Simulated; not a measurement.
**Equation of state of beryllium, fcc**

The calculation used DFT, LDA (PW92), plane waves (420 eV) with PAW, scalar-relativistic. (PAW data from PBE, frozen cores regenerated.)

The cell is scaled uniformly from the relaxed one, with fractional coordinates and shape fixed. Energies are extrapolated to zero smearing, pressures are those at the given smearing. Magnetic state: spin not included.

```
V (Å³/atom)  E − E₀ (meV/atom)  P (GPa)
      6.602               52.7    20.75
      6.902               21.9    12.55
      7.202                5.1     5.72
      7.502                0.0     0.02
      7.802                4.7    -4.74
      8.102               17.6    -8.75
      8.402               37.4   -12.12
```

Q: Fit a third-order Birch-Murnaghan equation.

A: V₀ = 7.50 Å³/atom, B₀ = 131 GPa, B₀′ = 3.5.

Cost: 7 timed runs behind this took 0.43 to 0.67 s of wall time each (median 0.53 s), on 2 threads of Intel Xeon Platinum 8559C (Emerald Rapids). The hosts were shared with other jobs. The program was a development build.
